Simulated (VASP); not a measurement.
# LiF in VASP: work function with PBE

Aim: the work function of LiF with PBE.

All numbers are computed with VASP 6.6.1; they aren't measurements. Logs are shortened: lines on timing, memory, paths and dates and some standing lists are left out, and cuts for length are marked.

### Step 1. The structure

The cell holds a slab with vacuum, 18 atoms: a = 2.867 Å, b = 2.867 Å, c = 30.216 Å, α = 90.00°, β = 90.00°, γ = 90.00°.

The cell was built by a generator and needn't be a form met in nature.

### Step 2. Work function, PBE

File INCAR:

```
SYSTEM = LiF
ALGO = Normal
DIPOL = 0.5 0.5 0.500
EDIFF = 1E-7
ENCUT = 520
GGA = PE
IDIPOL = 3
ISIF = 2
ISMEAR = 0
KPAR = 4
LASPH = .TRUE.
LCHARG = .TRUE.
LDIPOL = .TRUE.
LREAL = .FALSE.
LVACPOTAV = .TRUE.
LVHAR = .TRUE.
LWAVE = .FALSE.
NELM = 80
PREC = Accurate
SIGMA = 0.03
```

File KPOINTS:

```
k-points
0
G
  9 9 1
  0 0 0
```

File POSCAR:

```
LiF                                     
1.0
    2.8666675000      0.0000000000      0.0000000000
    0.0000000000      2.8666675000      0.0000000000
    0.0000000000      0.0000000000     30.2163200000
  Li              F             
     9     9
Direct
     1.0000000000000000    0.0000000000000000    0.2316590949580309
     0.5000000000000000    0.5000000000000000    0.2972292421746177
     1.0000000000000000    0.0000000000000000    0.3650231330023002
     0.5000000000000000    0.5000000000000000    0.4324477673284141
     1.0000000000000000    1.0000000000000000    0.5000000000000000
     0.5000000000000000    0.5000000000000000    0.5675522326715858
     1.0000000000000000    1.0000000000000000    0.6349768669976998
     0.5000000000000000    0.5000000000000000    0.7027707578253822
     0.0000000000000000    1.0000000000000000    0.7683409050419689
     0.5000000000000000    0.5000000000000000    0.2294531247170511
     0.0000000000000000    0.0000000000000000    0.2976195689854654
     0.5000000000000000    0.5000000000000000    0.3649631394467981
     0.0000000000000000    0.0000000000000000    0.4324691002829859
     0.5000000000000000    0.5000000000000000    0.5000000000000000
     1.0000000000000000    0.0000000000000000    0.5675308997170142
     0.5000000000000000    0.5000000000000000    0.6350368605532021
     0.0000000000000000    0.0000000000000000    0.7023804310145348
     0.5000000000000000    0.5000000000000000    0.7705468752829492
```

Potentials or basis: VASP PAW PBE potentials, release 64 (Li_sv, F).

On the command line:

```console
cat potpaw_PBE.64/Li_sv/POTCAR potpaw_PBE.64/F/POTCAR > POTCAR
mpirun -np 4 vasp_std > vasp.out
```

OUTCAR:

```text
SYSTEM = LiF
   EDIFF = 1E-7
   ENCUT = 520
   GGA = PE
   ISIF = 2
   ISMEAR = 0
   LASPH = .TRUE.
   LREAL = .FALSE.
   NELM = 80
   PREC = Accurate

 ion  position               nearest neighbor table
   1  0.000  0.000  0.232-  11 1.99  10 2.03  10 2.03  10 2.03  10 2.03
   2  0.500  0.500  0.297-  11 2.03  11 2.03  11 2.03  11 2.03  12 2.05  10 2.05
   3  0.000  0.000  0.365-  12 2.03  12 2.03  12 2.03  12 2.03  11 2.04  13 2.04
   4  0.500  0.500  0.432-  13 2.03  13 2.03  13 2.03  13 2.03  12 2.04  14 2.04
   5  0.000  0.000  0.500-  14 2.03  14 2.03  14 2.03  14 2.03  15 2.04  13 2.04
   6  0.500  0.500  0.568-  15 2.03  15 2.03  15 2.03  15 2.03  16 2.04  14 2.04
   7  0.000  0.000  0.635-  16 2.03  16 2.03  16 2.03  16 2.03  17 2.04  15 2.04
   8  0.500  0.500  0.703-  17 2.03  17 2.03  17 2.03  17 2.03  16 2.05  18 2.05
   9  0.000  0.000  0.768-  17 1.99  18 2.03  18 2.03  18 2.03  18 2.03
  10  0.500  0.500  0.229-   1 2.03   1 2.03   1 2.03   1 2.03   2 2.05
  11  0.000  0.000  0.298-   1 1.99   2 2.03   2 2.03   2 2.03   2 2.03   3 2.04
  12  0.500  0.500  0.365-   3 2.03   3 2.03   3 2.03   3 2.03   4 2.04   2 2.05
  13  0.000  0.000  0.432-   4 2.03   4 2.03   4 2.03   4 2.03   3 2.04   5 2.04
  14  0.500  0.500  0.500-   5 2.03   5 2.03   5 2.03   5 2.03   6 2.04   4 2.04
  15  0.000  0.000  0.568-   6 2.03   6 2.03   6 2.03   6 2.03   7 2.04   5 2.04
  16  0.500  0.500  0.635-   7 2.03   7 2.03   7 2.03   7 2.03   6 2.04   8 2.05
  17  0.000  0.000  0.702-   9 1.99   8 2.03   8 2.03   8 2.03   8 2.03   7 2.04
  18  0.500  0.500  0.771-   9 2.03   9 2.03   9 2.03   9 2.03   8 2.05

  LATTYP: Found a simple tetragonal cell.
 ALAT       =     2.8666675000
 C/A-ratio  =    10.5405736801

  Lattice vectors:

 A1 = (   2.8666675000,   0.0000000000,   0.0000000000)
 A2 = (   0.0000000000,   2.8666675000,   0.0000000000)
 A3 = (   0.0000000000,   0.0000000000,  30.2163200000)

Analysis of symmetry for initial positions (statically):
=====================================================================
 Subroutine PRICEL returns:
 Original cell was already a primitive cell.

 Routine SETGRP: Setting up the symmetry group for a
 simple tetragonal supercell.

 Subroutine GETGRP returns: Found 16 space group operations
 (whereof 16 operations were pure point group operations)
 out of a pool of 16 trial point group operations.

The static configuration has the point symmetry D_4h.

Analysis of symmetry for dynamics (positions and initial velocities):
=====================================================================
 Subroutine PRICEL returns:
 Original cell was already a primitive cell.

 Routine SETGRP: Setting up the symmetry group for a
 simple tetragonal supercell.

 Subroutine GETGRP returns: Found 16 space group operations
 (whereof 16 operations were pure point group operations)
 out of a pool of 16 trial point group operations.

The dynamic configuration has the point symmetry D_4h.

 Subroutine INISYM returns: Found 16 space group operations
 (whereof 16 operations are pure point group operations),
 and found     1 'primitive' translations

----------------------------------------------------------------------------------------

                                     Primitive cell

  volume of cell :     248.3111

  direct lattice vectors                    reciprocal lattice vectors
     2.866667500  0.000000000  0.000000000     0.348837108  0.000000000  0.000000000
     0.000000000  2.866667500  0.000000000     0.000000000  0.348837108  0.000000000
     0.000000000  0.000000000 30.216320000     0.000000000  0.000000000  0.033094698

  length of vectors
     2.866667500  2.866667500 30.216320000     0.348837108  0.348837108  0.033094698

  position of ions in fractional coordinates (direct lattice)
     0.000000000  0.000000000  0.231659095
     0.500000000  0.500000000  0.297229242
     0.000000000  0.000000000  0.365023133
     0.500000000  0.500000000  0.432447767
     0.000000000  0.000000000  0.500000000
     0.500000000  0.500000000  0.567552233
[... 10 lines left out ...]
     0.000000000  0.000000000  0.702380431
     0.500000000  0.500000000  0.770546875

  ion indices of the primitive-cell ions
   primitive index   ion index
                 1           1
                 2           2
                 3           3
                 4           4
                 5           5
                 6           6
[... 10 lines left out ...]
                17          17
                18          18

----------------------------------------------------------------------------------------

 KPOINTS: k-points

Automatic generation of k-mesh.
 Grid dimensions read from file:
 generate k-points for:    9    9    1

 Generating k-lattice:

  Cartesian coordinates                     Fractional coordinates (reciprocal lattice)
     0.038759679  0.000000000  0.000000000     0.111111111  0.000000000  0.000000000
     0.000000000  0.038759679  0.000000000     0.000000000  0.111111111  0.000000000
     0.000000000  0.000000000  0.033094698     0.000000000  0.000000000  1.000000000

  Length of vectors
     0.038759679  0.038759679  0.033094698

  Shift w.r.t. Gamma in fractional coordinates (k-lattice)
     0.000000000  0.000000000  0.000000000

 Subroutine IBZKPT returns following result:
 ===========================================

 Found     15 irreducible k-points:

 Following reciprocal coordinates:
            Coordinates               Weight
  0.000000  0.000000  0.000000      1.000000
  0.111111  0.000000  0.000000      4.000000
  0.222222  0.000000  0.000000      4.000000
  0.333333  0.000000  0.000000      4.000000
  0.444444  0.000000  0.000000      4.000000
  0.111111  0.111111  0.000000      4.000000
  0.222222  0.111111  0.000000      8.000000
  0.333333  0.111111  0.000000      8.000000
  0.444444  0.111111  0.000000      8.000000
  0.222222  0.222222  0.000000      4.000000
  0.333333  0.222222  0.000000      8.000000
  0.444444  0.222222  0.000000      8.000000
  0.333333  0.333333  0.000000      4.000000
  0.444444  0.333333  0.000000      8.000000
  0.444444  0.444444  0.000000      4.000000
   k-points           NKPTS =     15   k-points in BZ     NKDIM =     15   number of bands    NBANDS=     55
   number of dos      NEDOS =    301   number of ions     NIONS =     18
   total plane-waves  NPLWV = 138240
   dimension x,y,z NGX =    24 NGY =   24 NGZ =  240
   dimension x,y,z NGXF=    48 NGYF=   48 NGZF=  480
   ions per type =               9   9
   NGX,Y,Z   is equivalent  to a cutoff of  13.92, 13.92, 13.20 a.u.
   NGXF,Y,Z  is equivalent  to a cutoff of  27.84, 27.84, 26.41 a.u.
 SYSTEM =  LiF
   PREC   = accura    normal or accurate (medium, high low for compatibility)
   ISTART =      0    job   : 0-new  1-cont  2-samecut
   ICHARG =      2    charge: 1-file 2-atom 10-const
   ISPIN  =      1    spin polarized calculation?
   LNONCOLLINEAR =      F non collinear calculations
   LSORBIT =      F    spin-orbit coupling
   LASPH  =      T    aspherical Exc in radial PAW
   ENCUT  =  520.0 eV  38.22 Ry    6.18 a.u.   5.33  5.33 56.18*2*pi/ulx,y,z
   NELM   =     80;   NELMIN=  2; NELMDL= -5     # of ELM steps
   EDIFF  = 0.1E-06   stopping-criterion for ELM
   LREAL  =      F    real-space projection
   EDIFFG = 0.1E-05   stopping-criterion for IOM
   NSW    =      0    number of steps for IOM
   IBRION =     -1    ionic relax: 0-MD 1-quasi-New 2-CG
   NFREE  =      0    steps in history (QN), initial steepest desc. (CG)
   ISIF   =      2    stress and relaxation
   ISYM   =      2    0-nonsym 1-usesym 2-fastsym
   POTIM  = 0.5000    time-step for ionic-motion
   TEBEG  =    0.0;   TEEND  =   0.0 temperature during run
   PSTRESS=    0.0 pullay stress
   NELECT =      90.0000    total number of electrons
   NUPDOWN=      -1.0000    fix difference up-down
   EMIN   =  10.00;   EMAX   =-10.00  energy-range for DOS
   EFERMI =   0.00;   METHOD = LEGACY
   ISMEAR =     0;   SIGMA  =   0.03  broadening in eV -4-tet -1-fermi 0-gaus
   EFERMI_NEDOS =   21; number of points for ismear=-14 and -15
   IALGO  =     38    algorithm
   IMIX   =      4    mixing-type and parameters
     AMIX     =   0.40;   BMIX     =  1.00
     AMIX_MAG =   1.60;   BMIX_MAG =  1.00
  volume/ion in A,a.u.               =      13.80        93.09
  Fermi-wavevector in a.u.,A,eV,Ry     =   1.167231  2.205747 18.536971  1.362429
  Thomas-Fermi vector in A             =   2.303734
   LORBIT       =      0    0 simple, 1 ext, 2 COOP (PROOUT), +10 PAW based schemes
   GGA     = PE    functional components
   LHFCALC =     F    Hartree Fock is set to
   AEXX    =    0.0000 exact exchange contribution
   IVDW    =     0    specifies the selected vdW correction
   LEPSILON=     F    determine dielectric tensor
   LRPA    =     F    only Hartree local field effects (RPA)
 non-spin polarized calculation
 Gauss-broadening in eV      SIGMA  =   0.03
  energy-cutoff  :      520.00
  volume of cell :      248.31
 maximum number of plane-waves:      6737
 NGX is ok and might be reduce to    24
   NGX = 11   NGY = 11   NGZ =113

 number of electron      89.9999939 magnetization

 dipolmoment           0.000000      0.000000      0.000000 electrons x Angstroem

 Free energy of the ion-electron system (eV)
  ---------------------------------------------------
  ext. energy  EPLUGINS =         0.00000000
  ---------------------------------------------------
  free energy    TOTEN  =       -86.46673225 eV

  energy without entropy =      -86.46673225  energy(sigma->0) =      -86.46673225

 E-fermi :  -3.4577     XC(G=0):  -6.3635

 val. band max:       -3.6389457395   @ k =   0.4444   0.0000   0.0000
 cond. band min:       3.2002476710   @ k =   0.0000   0.0000   0.0000
 fundamental gap:      6.8391934106
 Fermi energy:        -3.4576779278

 k-point     1 :       0.0000    0.0000    0.0000
  band No.  band energies     occupation
      1     -44.8624      2.00000
      2     -44.8624      2.00000
      3     -44.7663      2.00000
      4     -44.7607      2.00000
      5     -44.7520      2.00000
      6     -44.7405      2.00000
[... 47 lines left out ...]
     54       7.1027      0.00000
[... 811 lines left out ...]
     54      10.8293      0.00000
     55      10.8703      0.00000

------------------------ aborting loop because EDIFF is reached ----------------------------------------

  FORCE on cell =-STRESS in cart. coord.  units (eV):
  Direction    XX          YY          ZZ          XY          YZ          ZX
  --------------------------------------------------------------------------------------
  -------------------------------------------------------------------------------------
  Total       -1.4325154     -1.4325154     -0.4074781      0.0000000      0.0000000      0.0000000
  in kB       -9.2430152     -9.2430152     -2.6291698      0.0000000      0.0000000      0.0000000
  external PRESSURE =      -7.0384001 kB  Pullay stress =       0.0000000 kB

 VOLUME and BASIS-vectors are now :
 -----------------------------------------------------------------------------
  energy-cutoff  :      520.00
  volume of cell :      248.31
      direct lattice vectors                 reciprocal lattice vectors
     2.866667500  0.000000000  0.000000000     0.348837108  0.000000000  0.000000000
     0.000000000  2.866667500  0.000000000     0.000000000  0.348837108  0.000000000
     0.000000000  0.000000000 30.216320000     0.000000000  0.000000000  0.033094698

 POSITION                                       TOTAL-FORCE (eV/Angst)
 -----------------------------------------------------------------------------------
      0.00000      0.00000      6.99989        -0.000000     -0.000000     -0.000678
      1.43333      1.43333      8.98117        -0.000000     -0.000000     -0.000448
      0.00000      0.00000     11.02966        -0.000000     -0.000000      0.000705
      1.43333      1.43333     13.06698         0.000000      0.000000      0.003511
      0.00000      0.00000     15.10816        -0.000000     -0.000000     -0.000000
      1.43333      1.43333     17.14934        -0.000000     -0.000000     -0.003511
[... 10 lines left out ...]
      0.00000      0.00000     21.22335         0.000000     -0.000000      0.000701
      1.43333      1.43333     23.28309         0.000000      0.000000      0.003300
 -----------------------------------------------------------------------------------
    total drift:                                0.000000     -0.000000      0.000000

  FREE ENERGIE OF THE ION-ELECTRON SYSTEM (eV)
  ---------------------------------------------------
  free  energy   TOTEN  =       -86.4667322510 eV

  energy  without entropy=      -86.4667322510  energy(sigma->0) =      -86.46673225

 vacuum level on the upper side and lower side of the slab         4.022         4.022
```

Run time: 2.4 min. Hardware: 4 MPI ranks of Intel Xeon Platinum 8488C (Sapphire Rapids), shared host; peak memory 0.42 GiB.

Results:

| Quantity | Value |
| --- | --- |
| Free energy | -86.4667 eV |
| Largest force | 0.004 eV/Å |
| Band gap on the k mesh | 6.84 eV, indirect (least direct gap 6.96 eV) |
| Ionisation potential of the upper face | 7.66 eV |

Forces on the atoms (eV/Å):
```
Li   0.000  0.000 -0.001
Li   0.000  0.000  0.000
Li   0.000  0.000  0.001
Li   0.000  0.000  0.004
Li   0.000  0.000  0.000
Li   0.000  0.000 -0.004
Li   0.000  0.000 -0.001
Li   0.000  0.000  0.000
Li   0.000  0.000  0.001
F    0.000  0.000 -0.003
F    0.000  0.000 -0.001
F    0.000  0.000 -0.001
F    0.000  0.000  0.002
F    0.000  0.000  0.000
F    0.000  0.000 -0.002
F    0.000  0.000  0.001
F    0.000  0.000  0.001
F    0.000  0.000  0.003
```

Levels at points of the mesh, in eV from the valence-band top:
| k point | band 42 | band 43 | band 44 | band 45 | band 46 | band 47 | band 48 | band 49 |
| --- | --- | --- | --- | --- | --- | --- | --- | --- |
| (0.00, 0.00, 0.00) | -0.13 | -0.13 | -0.12 | -0.12 | 6.84 | 6.89 | 8.16 | 8.85 |

Caveat: the cutoff is under 1.25 times the usual one of these potentials, so pressure, stress and relaxed cells hold a basis-set (Pulay) error.
